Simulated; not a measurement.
# Os/LiH/Al: conductance against the thickness of the layer, part 4 of 7

Aim: the conductance of Os/LiH/Al junctions as the barrier thickens. The lower electrode is Os hcp(0001), the upper one Al fcc(111); the barrier is LiH rock salt(111) (Li and Li faces). In the first transport cell, after relaxation, the nearest pair of electrode and barrier is Os–Li at 2.61 Å, along the normal, at the lower face and Al–Li at 2.71 Å, along the normal, at the upper one. All share a net of side 2.835 Å, which strains the lower electrode by +3.1 %, the upper one by -0.8 % and the barrier by +0.0 %, against typed lattice constants near PBE's. The first steps treat the bulk electrodes alone.

PBE DFT, plane waves, PAW files (the session's first sound run).

So far, transmission at the Fermi level (a spin, zone mean): step 5 (T(E) of the junction) 0.0210. Also channels of the lower lead: step 5 1.25.

## (6) Conductance on a fine mesh, atomic planes in the barrier 5, gap between the electrodes 9.94 Å

Level of this step: PBE DFT, plane waves, PAW files; ballistic transmission by layer matching between semi-infinite leads.

System of this step: Os/LiH/Al. The cell holds 24 atoms: 11 Os, 3 Li, 2 H and 8 Al. Cell: a = 2.835 Å, b = 2.835 Å, c = 61.662 Å, α = 90.0°, β = 90.0°, γ = 120.0°. Regions: left electrode, 11 atoms (11 Os); barrier, 5 atoms (3 Li and 2 H); right electrode, 8 atoms (8 Al). Vacuum lies along c.

The conductance needs T(E) within ten thermal energies of the Fermi level, on steps under 1.5 kT, and a finer mesh (36×36), since the current can rest on few wavevectors.

Contents of input.yaml:

```yaml
crystal:
  lattice:
    - [2.835, 0.0, 0.0]
    - [-1.4175, 2.4551820197, 0.0]
    - [0.0, 0.0, 61.661614605]
  atoms:
    - { symbol: Os, position: [0.0, 0.0, 0.1135228139] }
    - { symbol: Os, position: [0.33333333, 0.66666667, 0.1482176629] }
    - { symbol: Os, position: [0.0, 0.0, 0.182912512] }
    - { symbol: Os, position: [0.33333333, 0.66666667, 0.217607361] }
    - { symbol: Os, position: [0.0, 0.0, 0.2523022101] }
    - { symbol: Os, position: [0.33333333, 0.66666667, 0.2869970591] }
    - { symbol: Os, position: [0.0, 0.0, 0.3216919081] }
    - { symbol: Os, position: [0.33333333, 0.66666667, 0.3563867572] }
    - { symbol: Os, position: [0.0, 0.0, 0.3910816062] }
    - { symbol: Os, position: [0.33333333, 0.66666667, 0.4257764553] }
    - { symbol: Os, position: [0.0, 0.0, 0.4595419383] }
    - { symbol: Li, position: [0.0, 0.0, 0.5018832244] }
    - { symbol: H, position: [0.33333333, 0.66666667, 0.5208308732] }
    - { symbol: Li, position: [0.66666667, 0.33333333, 0.5394852406] }
    - { symbol: H, position: [0.0, 0.0, 0.558934565] }
    - { symbol: Li, position: [0.33333333, 0.66666667, 0.5767863929] }
    - { symbol: Al, position: [0.33333333, 0.66666667, 0.6207717074] }
    - { symbol: Al, position: [0.66666667, 0.33333333, 0.6591548967] }
    - { symbol: Al, position: [0.0, 0.0, 0.697041945] }
    - { symbol: Al, position: [0.33333333, 0.66666667, 0.7349289932] }
    - { symbol: Al, position: [0.66666667, 0.33333333, 0.7728160414] }
    - { symbol: Al, position: [0.0, 0.0, 0.8107030896] }
    - { symbol: Al, position: [0.33333333, 0.66666667, 0.8485901379] }
    - { symbol: Al, position: [0.66666667, 0.33333333, 0.8864771861] }
kpoints:
  mp_grid: { grid: [12, 12, 1] }
scf:
  occupations: { method: fermi_dirac, width: 0.1 }
  max_iter: 150
hamiltonian:
  xc: pbe
output:
  transmission:
    kmesh: [36, 36]
    e_range: [-0.26, 0.27]
    de: 0.0375
    leads: [[4, 6], [20, 21]]
```

Run with:

```console
$ dft run input.yaml --threads 4 --pin off --max-ram 10240MiB --backend cpu --events-out ev --progress --plain --runs-dir out
```

Numbers of over 12 decimals in the logs are rounded to 6 here.

The program printed:

```text
[...]
Crystal: 24 atoms, lattice volume = 429.192 Å³
Basis set: ecut = 420 eV, 8451 PW (Γ)
Bands: 130, of which v1, the nominal top of the filled ones, is band 106 counted from 1 (105 counted from 0)
Symmetry: 6 space group operations
[...]
k-points: 19 of 144 (time reversal used)
[...]
SCF iter   1: F=—  HF=-130175.092194 eV  |F-HF|=—  |Δ(HF+E_count)|=         —  Δρ=1.41e-2  dr2=3.12e2  ethr=1.77e-3  ⟨swp⟩=9.2  Hψ=11393  notcnv=0  defer=4
[...]
SCF iter   9: F=-130174.402550 eV  HF=-130174.402550 eV  |F-HF|=5.69e-8  |Δ(HF+E_count)|=   6.14e-8  Δρ=2.28e-6  dr2=8.17e-8  ethr=4.74e-11  ⟨swp⟩=7.0  Hψ=9189  notcnv=0
SCF 1 converged in 9 iterations: F = -130174.402550 eV  dr2 = 8.17e-8
[...]
transmission: 613 of 6096 steps passed
transmission: 1221 of 6096 steps passed
[...]
transmission: 6096 of 6096 steps passed
SCF converged after 9 iterations
Free energy (F): -130174.402550 eV
[...]
Internal energy: -130174.012464 eV  (E = F + TS)
E sigma→0 (E₀):  -130174.207507 eV
Entropy (-TS):   -0.390085 eV (-16.254 meV/atom)
Fermi energy:    11.085293 eV
[...]
--- Band table (eV; the first three rows and the last of 19) ---
  k-point 0: bands = [... 102 lower, 9.5315, 9.8977, 9.8977, 9.9354, 10.3609, 10.3949, 10.3949, 10.9374, ... 20 higher]
  k-point 1: bands = [... 102 lower, 9.5460, 9.8205, 9.8554, 10.0340, 10.0943, 10.3433, 10.3728, 10.4072, ... 20 higher]
  k-point 2: bands = [... 102 lower, 9.7669, 9.7992, 9.8473, 10.0549, 10.1094, 10.3996, 10.4002, 10.5425, ... 20 higher]
  k-point 18: bands = [... 102 lower, 10.2644, 10.3771, 10.5749, 10.9927, 11.5094, 11.6317, 11.6724, 11.7349, ... 20 higher]
--- Transmission ---
  basis      : 61 plane waves across, 48 finite elements along
  points     : 127, standing for a mesh of 36 x 36
  filling    : by the input's occupations and mesh, since the crystals that have channels conduct as metals do. If one of these is a semiconductor, that mesh has misplaced its level
[...]
filled         : 17.5 meV under the level at which it is neutral
    channels       : 1.274691e0 a spin
    conductance    : 1.4163e15 S/m² at 300 K; may be off by some 0.0 % by where its bands' edges are placed, 2.9 % from the k-mesh, 0.2 % from the distance to neutral
    slowest decay  : 0.0326 /Å at (0.3056, 0.0000)
[...]
filled         : 44.4 meV under the level at which it is neutral
    channels       : 1.324846e0 a spin
[...]
slowest decay  : 0.0735 /Å at (0.3333, 0.3056)
  junction   : crystal 0 to crystal 1, 18.07 to 45.79 Å
    transmission   : 3.137604e-2 a spin
    conductance    : 3.0216e13 S/m² at 300 K (4.0538e13 on every other point, 3.0417e13 on every other energy)
    error estimate : 0.7 % from the energy spacing and 0.1 % from band edges of the leads and from resonances (wavevectors taken as independent; lower de), 26.6 % from the k-mesh, 59.3 % from the steps of its leads' Hamiltonians or their offsets (lay more layers), 7.7 % from the distance to neutral
    resistance     : 3.2401e-2 Ω µm² beyond half of each lead's own
```

It took 2.1 min on 4 threads of Arm Neoverse V2, shared host; peak memory 1.8 GiB.

Numbers from this step:

| Property | Result |
| --- | --- |
| free energy | -130174.4025 eV |
| Fermi energy | 11.09 eV |
| transmission at the Fermi level (a spin, zone mean) | 0.03138 |
| channels of the lower lead | 1.275 |
| channels of the upper lead | 1.325 |
| potential step in the lower lead | 39.2 meV |
| ballistic conductance of the lower lead | 1.42e15 S/m² |
| potential step in the upper lead | 15.5 meV |
| ballistic conductance of the upper lead | 1.46e15 S/m² |
| junction conductance | 3.02e13 S/m² |
| error estimates by source, in the log's order | 0.7, 0.1, 26.6, 59.3, 7.7 % |
| resistance-area product beyond the leads | 0.03240 Ω um² |

One spin. The transmission, zone mean by energy, zero at the Fermi level:

| energy (eV) | transmission, zone mean |
| --- | --- |
| -0.260 | 0.0197 |
| -0.223 | 0.0183 |
| -0.185 | 0.0253 |
| -0.147 | 0.0197 |
| -0.110 | 0.0187 |
| -0.072 | 0.0192 |
| -0.035 | 0.0233 |
| 0.003 | 0.0314 |
| 0.040 | 0.0249 |
| 0.077 | 0.0288 |
| 0.115 | 0.0367 |
| 0.152 | 0.0337 |
| 0.190 | 0.0280 |
| 0.228 | 0.0318 |
| 0.265 | 0.0295 |

One spin. The open channels, zone mean by energy, zero at the Fermi level:

| energy (eV) | lower lead | upper lead |
| --- | --- | --- |
| -0.260 | 1.31 | 1.26 |
| -0.223 | 1.30 | 1.27 |
| -0.185 | 1.30 | 1.28 |
| -0.147 | 1.28 | 1.28 |
| -0.110 | 1.27 | 1.26 |
| -0.072 | 1.27 | 1.29 |
| -0.035 | 1.29 | 1.30 |
| 0.003 | 1.27 | 1.32 |
| 0.040 | 1.27 | 1.33 |
| 0.077 | 1.26 | 1.34 |
| 0.115 | 1.24 | 1.36 |
| 0.152 | 1.22 | 1.36 |
| 0.190 | 1.24 | 1.39 |
| 0.228 | 1.26 | 1.39 |
| 0.265 | 1.30 | 1.39 |

Transmission over k1 and k2. At 0.0025 eV from the Fermi level; zeros and values more than six decades under the largest are shown at that floor.

log10 of the mean of each cell. Values, 12 rows by 16 columns:
```
-0.5 -1.2 -2.3 -1.8 -3.1 -1.8 -2.3 -1.2 -0.6 -0.8 -2.6 -3.0 -2.6 -3.0 -2.8 -1.1
-2.4 -2.2 -2.5 -2.8 -2.9 -3.1 -2.9 -2.4 -2.8 -2.2 -2.4 -3.0 -4.6 -5.3 -4.3 -2.8
-1.1 -3.0 -2.9 -2.5 -2.0 -2.0 -2.0 -2.0 -2.2 -3.1 -1.9 -1.2 -1.7 -4.3 -4.7 -2.6
-1.2 -3.8 -3.0 -2.2 -1.8 -1.9 -1.9 -1.9 -1.8 -2.0 -2.8 -3.8 -1.2 -1.9 -3.4 -2.9
-2.2 -2.3 -2.9 -2.2 -1.8 -2.0 -2.2 -2.2 -2.1 -1.9 -1.9 -2.4 -3.0 -2.2 -2.3 -1.8
-0.4 -1.9 -2.6 -2.3 -1.8 -2.0 -2.2 -1.9 -1.7 -2.2 -2.0 -1.8 -2.3 -2.5 -2.4 -0.4
-0.4 -0.8 -2.3 -2.6 -2.0 -1.8 -2.0 -2.3 -1.9 -2.4 -2.1 -1.9 -1.9 -2.7 -2.4 -1.2
-2.4 -2.5 -2.3 -1.8 -3.2 -2.4 -1.9 -1.9 -2.1 -2.1 -2.0 -1.9 -1.9 -2.9 -3.6 -1.7
-1.1 -3.6 -3.2 -1.3 -1.7 -3.5 -2.6 -1.9 -1.8 -1.8 -1.8 -1.8 -1.9 -2.8 -4.1 -3.0
-1.2 -3.7 -5.3 -3.9 -1.3 -1.8 -2.3 -2.4 -2.4 -2.3 -2.3 -2.3 -2.4 -2.7 -2.4 -1.7
-2.2 -3.4 -4.3 -4.9 -4.0 -2.9 -2.3 -2.2 -2.8 -2.4 -3.8 -4.3 -3.6 -2.3 -3.0 -2.2
-0.4 -0.9 -2.6 -1.3 -1.1 -2.5 -1.9 -0.3 -0.6 -0.9 -1.8 -1.2 -1.1 -1.8 -2.1 -0.4
```
Columns: k1 (b1) from -0.5 to 0.472; rows upwards: k2 (b2) from -0.5 to 0.472.

G = 3.0e13 S/m² (1/G = 0.0331 Ω µm²). The largest error estimate is 59 %, from the leads' potential steps. In the worse lead the potential repeats within 39 meV, which the program flags as too much for a lead, so G carries that doubt. By hand, Landauer's formula with T at one energy: G = (e²/h) ΣT / A = 3.874e-5 S × 0.0628 / 6.960 Å² = 3.5e13 S/m², with T summed over both spins. The printed value averages T over the Fermi window and is 0.87 times this.

## (7) Conductance on a fine mesh, atomic planes in the barrier 7, gap between the electrodes 12.26 Å

System of this step: Os/LiH/Al. The cell holds 26 atoms: 11 Os, 4 Li, 3 H and 8 Al. Cell: a = 2.835 Å, b = 2.835 Å, c = 63.978 Å, α = 90.0°, β = 90.0°, γ = 120.0°. Regions: left electrode, 11 atoms (11 Os); barrier, 7 atoms (4 Li and 3 H); right electrode, 8 atoms (8 Al). Vacuum lies along c.

Barrier layers are added or taken out in the middle, and the relaxed faces stay.

Contents of input.yaml:

```yaml
crystal:
  lattice:
    - [2.835, 0.0, 0.0]
    - [-1.4175, 2.4551820197, 0.0]
    - [0.0, 0.0, 63.9784530715]
  atoms:
    - { symbol: Os, position: [0.0, 0.0, 0.1094118358] }
    - { symbol: Os, position: [0.33333333, 0.66666667, 0.1428502874] }
    - { symbol: Os, position: [0.0, 0.0, 0.1762887391] }
    - { symbol: Os, position: [0.33333333, 0.66666667, 0.2097271907] }
    - { symbol: Os, position: [0.0, 0.0, 0.2431656424] }
    - { symbol: Os, position: [0.33333333, 0.66666667, 0.2766040941] }
    - { symbol: Os, position: [0.0, 0.0, 0.3100425457] }
    - { symbol: Os, position: [0.33333333, 0.66666667, 0.3434809974] }
    - { symbol: Os, position: [0.0, 0.0, 0.376919449] }
    - { symbol: Os, position: [0.33333333, 0.66666667, 0.4103579007] }
    - { symbol: Os, position: [0.0, 0.0, 0.4429006413] }
    - { symbol: Li, position: [0.0, 0.0, 0.4837086312] }
    - { symbol: H, position: [0.33333333, 0.66666667, 0.5019701326] }
    - { symbol: Li, position: [0.66666667, 0.33333333, 0.5199489733] }
    - { symbol: H, position: [0.0, 0.0, 0.5383569453] }
    - { symbol: Li, position: [0.33333333, 0.66666667, 0.5558726927] }
    - { symbol: H, position: [0.66666667, 0.33333333, 0.5749067763] }
    - { symbol: Li, position: [0.0, 0.0, 0.5921121396] }
    - { symbol: Al, position: [0.0, 0.0, 0.634504623] }
    - { symbol: Al, position: [0.33333333, 0.66666667, 0.6714978498] }
    - { symbol: Al, position: [0.66666667, 0.33333333, 0.7080129022] }
    - { symbol: Al, position: [0.0, 0.0, 0.7445279546] }
    - { symbol: Al, position: [0.33333333, 0.66666667, 0.781043007] }
    - { symbol: Al, position: [0.66666667, 0.33333333, 0.8175580594] }
    - { symbol: Al, position: [0.0, 0.0, 0.8540731118] }
    - { symbol: Al, position: [0.33333333, 0.66666667, 0.8905881642] }
kpoints:
  mp_grid: { grid: [12, 12, 1] }
scf:
  occupations: { method: fermi_dirac, width: 0.1 }
  max_iter: 150
hamiltonian:
  xc: pbe
output:
  transmission:
    kmesh: [36, 36]
    e_range: [-0.26, 0.27]
    de: 0.0375
    leads: [[4, 6], [22, 23]]
```

The program printed:

```text
[...]
Crystal: 26 atoms, lattice volume = 445.318 Å³
Basis set: ecut = 420 eV, 8769 PW (Γ)
Bands: 134, of which v1, the nominal top of the filled ones, is band 108 counted from 1 (107 counted from 0)
Symmetry: 6 space group operations
[...]
k-points: 19 of 144 (time reversal used)
[...]
SCF iter   1: F=—  HF=-130396.610658 eV  |F-HF|=—  |Δ(HF+E_count)|=         —  Δρ=1.45e-2  dr2=4.00e2  ethr=1.77e-3  ⟨swp⟩=9.1  Hψ=11658  notcnv=0  defer=9
[...]
SCF iter   9: F=-130395.791493 eV  HF=-130395.791493 eV  |F-HF|=5.13e-8  |Δ(HF+E_count)|=   8.01e-8  Δρ=2.72e-6  dr2=8.08e-8  ethr=4.65e-11  ⟨swp⟩=12.1  Hψ=8972  notcnv=0
SCF 1 converged in 9 iterations: F = -130395.791493 eV  dr2 = 8.08e-8
[...]
transmission: 677 of 6731 steps passed
transmission: 1350 of 6731 steps passed
[...]
transmission: 6731 of 6731 steps passed
SCF converged after 9 iterations
Free energy (F): -130395.791493 eV
[...]
Internal energy: -130395.400583 eV  (E = F + TS)
E sigma→0 (E₀):  -130395.596038 eV
Entropy (-TS):   -0.390910 eV (-15.035 meV/atom)
Fermi energy:    10.815018 eV
[...]
--- Band table (eV; the first three rows and the last of 19) ---
  k-point 0: bands = [... 104 lower, 9.2638, 9.6277, 9.6277, 9.6626, 10.0917, 10.1249, 10.1249, 10.6674, ... 22 higher]
  k-point 1: bands = [... 104 lower, 9.2772, 9.5516, 9.5854, 9.7685, 9.8166, 10.0733, 10.1028, 10.1372, ... 22 higher]
  k-point 2: bands = [... 104 lower, 9.4970, 9.5291, 9.5784, 9.7850, 9.8398, 10.1297, 10.1313, 10.2679, ... 22 higher]
  k-point 18: bands = [... 104 lower, 9.9937, 10.1072, 10.3042, 10.7228, 11.2385, 11.3626, 11.4017, 11.4654, ... 22 higher]
--- Transmission ---
  basis      : 61 plane waves across, 53 finite elements along
  points     : 127, standing for a mesh of 36 x 36
[...]
filled         : 16.7 meV under the level at which it is neutral
    channels       : 1.274691e0 a spin
[...]
slowest decay  : 0.0316 /Å at (0.3056, 0.0000)
[...]
filled         : 43.9 meV under the level at which it is neutral
    channels       : 1.324846e0 a spin
[...]
slowest decay  : 0.0734 /Å at (0.3333, 0.3056)
  junction   : crystal 0 to crystal 1, 17.33 to 48.10 Å
    transmission   : 1.868718e-2 a spin
[...]
resistance     : 5.8258e-2 Ω µm² beyond half of each lead's own
```

The job ended after 2.2 min (4 threads; peak memory 1.9 GiB; 7.9 min of CPU time).

Numbers from this step:

```yaml
free_energy: -130395.7915 eV
fermi_energy: 10.82 eV
transmission_at_the_fermi_level_a_spin_zone_mean: 0.01869
potential_step_in_the_lower_lead: 68.3 meV
potential_step_in_the_upper_lead: 15.6 meV
junction_conductance: 1.70e13 S/m²
error_estimates_by_source_in_the_log_s_order: 0.2, 0.1, 32.2, 94.4, 15.2 %
resistance_area_product_beyond_the_leads: 0.05826 Ω um²
```

One spin. Transmission, zone mean against energy, zero at the Fermi level:

| energy (eV) | transmission, zone mean |
| --- | --- |
| -0.260 | 0.00772 |
| -0.223 | 0.00813 |
| -0.185 | 0.0105 |
| -0.147 | 0.0106 |
| -0.110 | 0.00809 |
| -0.072 | 0.00943 |
| -0.035 | 0.0110 |
| 0.003 | 0.0187 |
| 0.040 | 0.0147 |
| 0.077 | 0.0183 |
| 0.115 | 0.0233 |
| 0.152 | 0.0248 |
| 0.190 | 0.0217 |
| 0.228 | 0.0219 |
| 0.265 | 0.0233 |

One spin. Table of open channels, zone mean by energy, zero at the Fermi level:

| energy (eV) | lower lead | upper lead |
| --- | --- | --- |
| -0.260 | 1.31 | 1.26 |
| -0.223 | 1.30 | 1.27 |
| -0.185 | 1.30 | 1.28 |
| -0.147 | 1.28 | 1.28 |
| -0.110 | 1.25 | 1.26 |
| -0.072 | 1.27 | 1.29 |
| -0.035 | 1.28 | 1.30 |
| 0.003 | 1.27 | 1.32 |
| 0.040 | 1.27 | 1.33 |
| 0.077 | 1.26 | 1.34 |
| 0.115 | 1.24 | 1.36 |
| 0.152 | 1.22 | 1.36 |
| 0.190 | 1.24 | 1.39 |
| 0.228 | 1.26 | 1.39 |
| 0.265 | 1.30 | 1.39 |

Transmission over k1 and k2. At 0.0025 eV from the Fermi level; zeros and values more than six decades under the largest are shown at that floor.

log10 of the mean of each cell. Values, 12 rows by 16 columns:
```
-0.6 -1.4 -2.8 -2.3 -3.8 -2.4 -2.8 -1.4 -0.8 -0.9 -2.9 -3.6 -3.7 -3.6 -3.2 -1.3
-2.9 -2.8 -3.1 -3.4 -3.6 -3.7 -3.5 -3.1 -3.4 -2.8 -2.9 -3.6 -5.3 -6.0 -4.9 -3.3
-1.8 -3.6 -3.5 -3.1 -2.7 -2.7 -2.7 -2.7 -2.9 -3.7 -2.5 -2.0 -2.6 -5.3 -5.5 -3.7
-1.9 -4.6 -3.7 -2.9 -2.5 -2.6 -2.6 -2.6 -2.5 -2.7 -3.4 -4.5 -2.0 -2.5 -3.9 -3.5
-2.6 -2.9 -3.6 -2.9 -2.5 -2.7 -2.9 -2.9 -2.8 -2.6 -2.6 -3.1 -3.6 -2.7 -2.6 -2.1
-0.5 -2.2 -3.3 -3.0 -2.5 -2.7 -2.9 -2.6 -2.4 -2.9 -2.7 -2.5 -2.9 -3.1 -2.9 -0.5
-0.5 -0.9 -2.9 -3.2 -2.7 -2.5 -2.7 -3.0 -2.6 -3.1 -2.8 -2.6 -2.5 -3.3 -3.0 -1.4
-2.8 -2.8 -2.9 -2.4 -3.9 -3.0 -2.6 -2.6 -2.8 -2.8 -2.7 -2.6 -2.6 -3.6 -4.3 -2.3
-1.9 -4.3 -3.8 -2.0 -2.6 -4.2 -3.2 -2.6 -2.5 -2.5 -2.5 -2.5 -2.5 -3.5 -4.8 -3.7
-2.0 -4.8 -6.1 -5.4 -2.0 -2.3 -2.9 -3.0 -3.0 -2.9 -3.0 -2.9 -3.1 -3.3 -3.0 -2.3
-2.5 -3.9 -5.0 -5.9 -4.6 -3.4 -2.6 -2.6 -3.4 -3.0 -4.4 -5.0 -4.3 -2.9 -3.5 -2.7
-0.5 -1.0 -3.1 -2.0 -1.9 -3.1 -2.1 -0.4 -0.7 -1.0 -2.4 -2.0 -1.9 -2.4 -2.5 -0.5
```
Columns: k1 (b1) from -0.5 to 0.472; rows upwards: k2 (b2) from -0.5 to 0.472.

G = 1.7e13 S/m² (1/G = 0.0590 Ω µm²), 0.56 times the step before of this kind, a change inside the error estimates. The largest error estimate is 94 %, from the leads' potential steps. In the worse lead the potential repeats within 68 meV, which the program flags as too much for a lead, so G carries that doubt.

## (8) Conductance, 28 atoms

System of this step: Os/LiH/Al. The cell holds 28 atoms: 11 Os, 5 Li, 4 H and 8 Al. Its edges and angles: a = 2.835 Å, b = 2.835 Å, c = 66.295 Å, α = 90.0°, β = 90.0°, γ = 120.0°. Regions: left electrode, 11 atoms (11 Os); barrier, 9 atoms (5 Li and 4 H); right electrode, 8 atoms (8 Al). Vacuum lies along c.

Barrier layers are added or taken out in the middle, and the relaxed faces stay.

Contents of input.yaml:

```yaml
crystal:
  lattice:
    - [2.835, 0.0, 0.0]
    - [-1.4175, 2.4551820197, 0.0]
    - [0.0, 0.0, 66.295291538]
  atoms:
    - { symbol: Os, position: [0.0, 0.0, 0.1055881924] }
    - { symbol: Os, position: [0.33333333, 0.66666667, 0.137858062] }
    - { symbol: Os, position: [0.0, 0.0, 0.1701279315] }
    - { symbol: Os, position: [0.33333333, 0.66666667, 0.2023978011] }
    - { symbol: Os, position: [0.0, 0.0, 0.2346676707] }
    - { symbol: Os, position: [0.33333333, 0.66666667, 0.2669375402] }
    - { symbol: Os, position: [0.0, 0.0, 0.2992074098] }
    - { symbol: Os, position: [0.33333333, 0.66666667, 0.3314772793] }
    - { symbol: Os, position: [0.0, 0.0, 0.3637471489] }
    - { symbol: Os, position: [0.33333333, 0.66666667, 0.3960170184] }
    - { symbol: Os, position: [0.0, 0.0, 0.4274224796] }
    - { symbol: Li, position: [0.0, 0.0, 0.4668043422] }
    - { symbol: H, position: [0.33333333, 0.66666667, 0.4844276544] }
    - { symbol: Li, position: [0.66666667, 0.33333333, 0.5017781839] }
    - { symbol: H, position: [0.0, 0.0, 0.5195428478] }
    - { symbol: Li, position: [0.33333333, 0.66666667, 0.5365761731] }
    - { symbol: H, position: [0.66666667, 0.33333333, 0.5544901029] }
    - { symbol: Li, position: [0.0, 0.0, 0.571393723] }
    - { symbol: H, position: [0.33333333, 0.66666667, 0.5897626176] }
    - { symbol: Li, position: [0.66666667, 0.33333333, 0.6063667007] }
    - { symbol: Al, position: [0.66666667, 0.33333333, 0.6472776831] }
    - { symbol: Al, position: [0.0, 0.0, 0.6829780983] }
    - { symbol: Al, position: [0.33333333, 0.66666667, 0.7182170498] }
    - { symbol: Al, position: [0.66666667, 0.33333333, 0.7534560014] }
    - { symbol: Al, position: [0.0, 0.0, 0.7886949529] }
    - { symbol: Al, position: [0.33333333, 0.66666667, 0.8239339045] }
    - { symbol: Al, position: [0.66666667, 0.33333333, 0.859172856] }
    - { symbol: Al, position: [0.0, 0.0, 0.8944118076] }
kpoints:
  mp_grid: { grid: [12, 12, 1] }
scf:
  occupations: { method: fermi_dirac, width: 0.1 }
  max_iter: 150
hamiltonian:
  xc: pbe
output:
  transmission:
    kmesh: [36, 36]
    e_range: [-0.26, 0.27]
    de: 0.0375
    leads: [[4, 6], [24, 25]]
```

The program printed:

```text
[...]
Crystal: 28 atoms, lattice volume = 461.444 Å³
Basis set: ecut = 420 eV, 9077 PW (Γ)
Bands: 138, of which v1, the nominal top of the filled ones, is band 110 counted from 1 (109 counted from 0)
Symmetry: 6 space group operations
[...]
k-points: 19 of 144 (time reversal used)
[...]
channels       : 1.274691e0 a spin
[...]
slowest decay  : 0.0326 /Å at (0.3056, 0.0000)
[...]
filled         : 43.8 meV under the level at which it is neutral
    channels       : 1.324846e0 a spin
[...]
slowest decay  : 0.0734 /Å at (0.3333, 0.3056)
  junction   : crystal 0 to crystal 1, 18.07 to 50.42 Å
    transmission   : 1.100917e-2 a spin
[...]
resistance     : 9.5684e-2 Ω µm² beyond half of each lead's own
[key lines of the parts left out:]
SCF converged after 10 iterations
Free energy (F): -130617.181850 eV
Fermi energy:    10.561572 eV
```

The job ended after 2.4 min (4 threads; peak memory 2 GiB; 8.4 min of CPU time).

G = 1.0e13 S/m² (1/G = 0.0964 Ω µm²), 0.61 times the step before of this kind, a change inside the error estimates. The largest error estimate is 71 %, from the leads' potential steps. In the worse lead the potential repeats within 39 meV, which the program flags as too much for a lead, so G carries that doubt.

(Part 4 of 7 ends here.)

[Logs are printed without paths, hosts, clocks, repeated set-up lines and the standing remarks that a program may print on its own settings, such as how far it seeks lower states.]

[Hosts, paths, dates, database ids (printed as entryN), source tags and the programs' standing remarks are cut or masked in the printed files.]
